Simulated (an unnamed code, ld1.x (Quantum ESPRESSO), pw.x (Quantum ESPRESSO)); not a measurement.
## Cl (Z = 17): does the TM potential hold in the solid?

ld1.x (Quantum ESPRESSO) 7.5 input, shortened:

```
&input
   title='Cl', zed=17., rel=1, dft='PBE', iswitch=3,
   config='[Ne] 3s2 3p5 3d-2'
 /
 &inputp
   pseudotype=2, tm=.true., lloc=0,
   nlcc=.true.
 /
3
3P  2  1   5.00   0.00  1.45  1.45  0.0
3D  3  2  -2.00  -0.11  1.50  1.50  0.0
3S  1  0   2.00   0.00  1.30  1.30  0.0
 &test
   configts(1)='3s2 3p5'
 /
```

Atomic tests: cutoffs needed: 50 Ry and 80 Ry (the cutoffs (Ry, on a coarse ladder) from which the occupation-weighted sum of valence levels, in a spherical-Bessel basis at the reference potential, stays within 10 and 1 mRy of its value at 400 Ry); ghost test: no extra level below or beside the all-electron valence levels (p, d, s, f tested) (spherical-Bessel basis up to 400 Ry, 20 bohr box); largest excitation error: +210 meV (all-electron minus pseudo) for 3s2 3p1, out of 7 test configurations.

Crystal test: bcc Cl in pw.x 7.5, no spin, 13³ k-points, Fermi–Dirac smearing 0.01 Ry, cutoffs 100/400 Ry. The reference is all-electron LAPW (unnamed code) with the same functional, mesh and smearing; V0 and B0 come from Birch–Murnaghan fits to the pressures at five volumes. Errors are pseudo minus all-electron; Δ is the rms difference of the E(V) curves that follow from these fits, minima aligned, over ±6 % about the mean V0. Mesh and smearing are coarse, so the numbers serve the comparison and aren't converged zero-temperature values; the lattice is a test structure that the element need not adopt.

All-electron: a0 = 3.519 Å (V0 = 21.78 Å³/atom), B0 = 28.3 GPa.

Q: How far does the potential miss the all-electron equation of state?

A: mean pressure error (GPa): +0.10; a0 (Å): 3.522; a0 error (%): +0.09; B0 error (%): -1.0; Δ (meV/atom): 0.4.

```csv
V (Å³/atom),P all-electron (GPa),P pseudo (GPa)
20.830,1.44,1.58
21.378,0.56,0.66
21.926,-0.18,-0.14
22.474,-0.81,-0.68
23.022,-1.34,-1.23
```

Q: At the middle volume, how do free energy and pressure move when the wave cutoff is lowered (ecutrho kept at four times it)?

A:

| cutoff (Ry) | shift of F (meV/atom) | shift of P (GPa) |
| --- | --- | --- |
| 45 | +145.6 | +1.88 |
| 60 | +39.1 | -2.79 |
| 80 | +24.3 | +0.57 |

The run at the middle volume (84 k-points, 5 iterations) took about 25 s on one core of a shared host (Neoverse-V1, 64 threads, 495 GiB, load 20).
